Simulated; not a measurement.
# From LuSb2 to LuTa$_{2}$

```yaml
crystal:
  lattice:
    - [0.00000, 4.32350, 4.32350]
    - [4.32350, 0.00000, 4.32350]
    - [4.32350, 4.32350, 0.00000]
  atoms:
    - { symbol: Lu, position: [0.00000, 0.00000, 0.00000] }
    - { symbol: Lu, position: [0.25000, 0.25000, 0.25000] }
    - { symbol: Sb, position: [0.62500, 0.62500, 0.62500] }
    - { symbol: Sb, position: [0.12500, 0.62500, 0.62500] }
    - { symbol: Sb, position: [0.62500, 0.62500, 0.12500] }
    - { symbol: Sb, position: [0.62500, 0.12500, 0.62500] }
```

Computed with plane-wave PAW DFT: PBEsol, 420 eV cutoff, 7×7×7 Γ-centred mesh, fermi-dirac occupations of width 0.100 eV. Spin: none. Single points at fixed atoms.

Now every Sb is replaced by Ta on the same fractional sites, and the cell goes from 26.94 to 21.11 Å³ an atom (a = 5.637 Å, b = 5.637 Å, c = 5.637 Å, α = 60.00°, β = 60.00°, γ = 60.00°; 7×7×7 Γ-centred mesh, fermi-dirac occupations of width 0.100 eV).

Q: What changes?

A: The runs give:

```csv
quantity,LuSb2,LuTa$_{2}$
pressure (GPa),0.8,-1.4
formation energy (eV/atom),-0.026,0.242
```

Mean Bader charges in e: Sb -0.53 becomes Ta -0.62; Lu +1.07 → +1.23. Ta is less electronegative than Sb (Pauling 1.50 against 2.05); its site moves by -0.08 e an atom, and Lu by +0.16. Neither shows a clear gap on its mesh. At these unrelaxed cells the formation energy of LuSb2 is the lower, by 0.27 eV an atom.

Origins: LuSb2, a known structure type with other elements put in, at an estimated volume; LuTa2, a known structure type with other elements put in, at an estimated volume. An invented cell need not be a known compound.

Caveats: atoms and cells are not relaxed; pressure is positive in compression; a dash marks a value that doesn't apply or isn't given.

Cost: of two timed runs behind this (inputs of 6 atoms), the shorter took 51 s of wall time and the longer 67 s, on one thread (processor not recorded). The program was a development build.
